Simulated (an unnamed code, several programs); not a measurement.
CdSe in the NiAs structure, relaxed with r2SCAN in the unnamed code (plane waves, PAW): the symmetry is P6_3/mmc (No. 194, hexagonal); a = 4.019 Å, c = 6.659 Å in the conventional setting, 23.29 Å³ an atom. Cd is surrounded by 6 Se at 2.86 Å; Se is surrounded by 6 Cd at 2.86 Å. The cell was then scaled with its shape and fractional coordinates held, which makes it stiffer than a relaxed compression. Computed, not measured; no magnetism was allowed, and whether the structure is a known phase isn't checked.

```csv
V (Å³/atom),E (meV/atom)
21.893,20.28
22.592,4.75
23.290,0.00
24.688,16.31
```

(1) Pass a cubic E = c₀ + c₁u + c₂u² + c₃u³, with u = V − 23.116 Å³, through these points.

(2) Where is the minimum, and what bulk modulus follows?

(3) Predict the energy and the pressure at the withheld volume, 23.989 Å³.

## Answers

(1) c₀ = 0.27, c₁ = -3.211, c₂ = 9.783, c₃ = -0.7941 (meV and Å³).

(2) dE/du = 0 at u = +0.168, so V₀ = 23.28 Å³. B = V₀ d²E/dV² = 23.28 × (2c₂ + 6c₃u) = 23.28 × 18.768 = 437 meV/Å³, and 1 meV/Å³ is 0.16022 GPa: 70 GPa. A third-order Birch-Murnaghan fit to all five points gives 23.29 Å³ and 69 GPa.

(3) With u = +0.873: E ≈ 4.39 meV and P = −dE/dV ≈ -1.93 GPa. The run gives 4.33 meV and, from its stress, -1.92 GPa.

Timing: 5 of the runs behind this (r2SCAN single point; inputs of 4 atoms) took 4.2 to 5 s of wall time each (median 4.9 s), on 2 threads of Arm Neoverse V2. Launch command: `dft run input.yaml --threads 2 --pin off --max-ram 2764MiB --backend cpu --events-out ev --progress --plain --runs-dir out`. The hosts were shared with other jobs. The unnamed code was a development build.
